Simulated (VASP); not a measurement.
## CaSe: work function with PBE

Slab: CaSe, a slab with vacuum.

```
CELL_PARAMETERS angstrom
4.21815 0.00000 0.00000
0.00000 4.21815 0.00000
0.00000 0.00000 28.91340
ATOMIC_POSITIONS crystal
Ca 0.00000 0.00000 0.24210
Ca 0.50000 0.50000 0.34526
Ca 0.00000 0.00000 0.44842
Ca 0.50000 0.50000 0.55158
Ca 0.00000 0.00000 0.65474
Ca 0.50000 0.50000 0.75790
Se 0.50000 0.50000 0.24210
Se 0.00000 0.00000 0.34526
Se 0.50000 0.50000 0.44842
Se 0.00000 0.00000 0.55158
Se 0.50000 0.50000 0.65474
Se 0.00000 0.00000 0.75790
```

The cell was built by a generator and needn't be a form met in nature.

```
Program                : VASP 6.6.1
Task                   : work function
Functional             : PBE
Potentials or basis    : VASP PAW PBE potentials, release 64 (Ca_sv, Se)
Cutoff                 : 520 eV
k mesh                 : 6 × 6 × 1
Occupations            : gaussian, width 0.03 eV
Spin                   : no spin polarisation
Dipole correction      : yes
Further INCAR settings : ALGO = Fast; EDIFF = 1e-06
```

The largest force is 0.424 eV/Å, the band gap on the k mesh is 2.18 eV, direct and the ionisation potential of the upper face is 4.34 eV.

Forces in eV/Å, atoms in the order of the input:
```
Ca   0.000  0.000  0.424
Ca   0.000  0.000 -0.036
Ca   0.000  0.000  0.003
Ca   0.000  0.000 -0.003
Ca   0.000  0.000  0.036
Ca   0.000  0.000 -0.424
Se   0.000  0.000 -0.313
Se   0.000  0.000 -0.080
Se   0.000  0.000  0.006
Se   0.000  0.000 -0.006
Se   0.000  0.000  0.080
Se   0.000  0.000  0.313
```

Levels at points of the mesh, in eV from the valence-band top:
```
           k point  band 45  band 46  band 47  band 48  band 49  band 50  band 51  band 52
(0.00, 0.00, 0.00)    -0.14    -0.14     0.00     0.00     2.18     2.33     2.57     2.77
(0.50, 0.00, 0.00)    -0.98    -0.98    -0.98    -0.98     3.77     3.77     4.46     4.47
(0.50, 0.50, 0.00)    -0.98    -0.98    -0.64    -0.64     2.33     2.33     2.86     2.86
```

Wall time 4.5 min on 4 MPI ranks on Intel(R) Xeon(R) Platinum 8488C (Sapphire Rapids), on a shared host, peak memory 0.61 GiB a rank.

As with any semilocal functional, this PBE gap is likely too small.
